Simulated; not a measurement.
The elements of this relaxed trial crystal are hidden behind letters.

```
lattice vectors (Å)
  -3.4555    3.4555    3.4555
   3.4555   -3.4555    3.4555
   3.4555    3.4555   -3.4555
fractional positions
X 0.6862 0.6862 0.6862
X 0.0000 0.8138 0.5000
X 0.5000 0.0000 0.8138
X 0.8138 0.5000 0.0000
Z 0.7648 0.7500 0.5148
Z 0.5148 0.7648 0.7500
Z 0.7500 0.5148 0.7648
Z 0.2500 0.9852 0.7352
Z 0.9852 0.7352 0.2500
Z 0.7352 0.2500 0.9852
```

The calculation used DFT PBE, scalar-relativistic, plane waves, PAW. Cutoff 420 eV, Γ-centred 6×6×6 mesh (10-atom cell), Gaussian smearing of 0.02 eV, no spin polarisation.

```
Space group                               : I2_13 (No. 199)
Conventional cell                         : a = 6.911 Å
Volume per atom                           : 16.50 Å³
Density                                   : 1.40 g/cm³
Energy over the elements                  : −2.368 eV/atom
Gap on the 6×6×6 mesh of the 10-atom cell : 6.03 eV
```

Energies are uncorrected and count from the elements' standard states at the same level.

Question: X is a p-block element of period 2 and Z is a p-block element of period 2. Which elements are they?

Answer: X = B, Z = O, so the formula is B2O3. Density times volume gives a mean mass of 1.40 × 16.50/1.6605 = 13.9 u per atom, and this set has 13.9 u. Among the elements that the hints allow, noble gases aside, only these give it. Around B lie 3 O at 1.37 Å; O is surrounded by 2 B at 1.37 Å.

Kohn–Sham gaps at this level usually fall short of measured ones. This cell was reached by moving the atoms of another relaxed cell at random and relaxing again, last within the group found; it had no such test of its own.

Wall-clock times with 10 atoms in the input, where recorded: PBE single point, 0.84 s; PBE cell relaxation, 14 s. They ran on 4 threads of Arm Neoverse V2. Launch command: `dft run input.yaml --threads 4 --pin off --max-ram 8192MiB --backend cpu --events-out ev --progress --plain --runs-dir out`. The times give a sense of scale, and aren't a controlled comparison. The hosts were shared, so the times are rough. The program was a development build.
